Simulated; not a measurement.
LiBH4: stable or not

The cell was found from a structure generator's guess, not taken from experiment.

Theory: DFT PBE, scalar-relativistic, plane waves, PAW. Cutoff 420 eV, Γ-centred 6×6×4 mesh (12-atom cell), Gaussian smearing of 0.02 eV, no spin polarisation.

```yaml
crystal:
  lattice:
    - [3.74382, -2.05622, 0.00000]
    - [3.74382, 2.05622, 0.00000]
    - [-3.40112, 0.00000, 6.57040]
  atoms:
    - { symbol: Li, position: [0.66220, 0.10134, 0.87457] }
    - { symbol: Li, position: [0.10134, 0.66220, 0.37457] }
    - { symbol: B, position: [0.92340, 0.57142, 0.00061] }
    - { symbol: B, position: [0.57142, 0.92340, 0.50061] }
    - { symbol: H, position: [0.05503, 0.31078, 0.08065] }
    - { symbol: H, position: [0.59402, 0.62761, 0.36960] }
    - { symbol: H, position: [0.31078, 0.05503, 0.58065] }
    - { symbol: H, position: [0.84783, 0.87906, 0.12767] }
    - { symbol: H, position: [0.15349, 0.52316, 0.92191] }
    - { symbol: H, position: [0.87906, 0.84783, 0.62767] }
    - { symbol: H, position: [0.62761, 0.59402, 0.86960] }
    - { symbol: H, position: [0.52316, 0.15349, 0.42191] }
```

The zero of energy is the elements' standard structures at the same level (H₂ as a molecule); no fitted shifts are applied.

Question: These tests were run: energy against the elements; phonons on a 2×2×1 q mesh. What do they show?

Answer:

```
                       test                         result
energy against the elements                 −0.327 eV/atom
  phonons on a 2×2×1 q mesh  no imaginary mode on the mesh
```

It fails none of these tests. Other phases of the system weren't compared here, so this isn't yet thermodynamic stability.

With hydrogen, zero-point motion can shift formation energies by some tens of meV/atom. The run for the phonons used a 6×6×4 k mesh.

Wall-clock times, where recorded: PBE single point (12 atoms), 1.8 s; PBE cell relaxation (12 atoms), 8.8 s; PBE phonon run, 2.8 min. They ran on 4 threads of Arm Neoverse V2. Launch command: `dft run input.yaml --threads 4 --pin off --max-ram 8192MiB --backend cpu --events-out ev --progress --plain --runs-dir out`. Each time covers all that its run computed. The hosts were shared with other jobs. The program was a development build.
